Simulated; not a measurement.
The calculation used DFT PBE, scalar-relativistic, plane waves, PAW. Each cell gets a short relaxation within its symmetry: 420 eV, a coarse mesh through Γ, smearing of 0.15 eV, at most 16 steps to 0.08 eV/Å and 0.8 GPa. Magnetic atoms start with parallel moments. Energies are free energies per atom, good to about 0.1 eV/atom between metallic cells, end volumes are rough, and groups of ends are read at 0.1 Å.

Two trial cells of RbMnF4, not yet relaxed:

A.

```yaml
crystal:
  lattice:
    - [3.52422, -3.68029, 0.00000]
    - [3.52422, 3.68029, 0.00000]
    - [0.00000, 0.00000, 3.51413]
  atoms:
    - { symbol: Rb, position: [0.00000, 0.00000, 0.00000] }
    - { symbol: Mn, position: [0.50000, 0.50000, 0.50000] }
    - { symbol: F, position: [0.69640, 0.30360, 0.00000] }
    - { symbol: F, position: [0.30360, 0.69640, 0.00000] }
    - { symbol: F, position: [0.20889, 0.20889, 0.50000] }
    - { symbol: F, position: [0.79111, 0.79111, 0.50000] }
```

B.

```yaml
crystal:
  lattice:
    - [-2.35777, 2.35777, 4.91584]
    - [2.35777, -2.35777, 4.91584]
    - [2.35777, 2.35777, -4.91584]
  atoms:
    - { symbol: Rb, position: [0.00000, 0.00000, 0.00000] }
    - { symbol: Mn, position: [0.50000, 0.50000, 0.00000] }
    - { symbol: F, position: [0.20046, 0.70046, 0.50000] }
    - { symbol: F, position: [0.29954, 0.79954, 0.50000] }
    - { symbol: F, position: [0.79954, 0.29954, 0.50000] }
    - { symbol: F, position: [0.70046, 0.20046, 0.50000] }
```

Question: Compare their energies before and after the relaxation.

Answer: As given, A is lower by 5.74 eV/atom. Relaxed, A is lower by 1.06 eV/atom, so the order holds. A goes from Cmmm at 15.2 Å³/atom to Cmmm at 18.0 Å³/atom and gains 0.66 eV/atom. B goes from I4/mmm at 18.2 Å³/atom to I4/mmm at 17.2 Å³/atom and gains 5.35 eV/atom. The closest pair in A goes from Mn–F at 2.05 Å to Mn–F at 1.81 Å. The closest pair in B goes from F–F at 0.97 Å to F–F at 2.35 Å. At the end: counting F atoms around Mn and Rb (those within 1.25 times the shortest such distance or 1.15 times the sum of covalent radii; a plus sign parts nearer from farther groups; the shortest distance is added where it is long for a bond), A has Rb 6, Mn 2+4 and B has Rb 8, Mn 8 from 2.6 Å.

No Hubbard U is applied to the 3d shell of Mn. Other magnetic orders may lie lower.

Of two of the runs behind this (PBE cell relaxation; inputs of 6 atoms), the shorter took 92 s of wall time and the longer 3.3 min, on one thread of Intel Xeon at 2.5 GHz (Skylake/Cascade Lake). Launch command: `dft run input.yaml --threads 1 --pin off --max-ram 2560MiB --backend cpu --events-out ev --progress --plain --runs-dir out`. The hosts were shared with other jobs. The program was a development build.
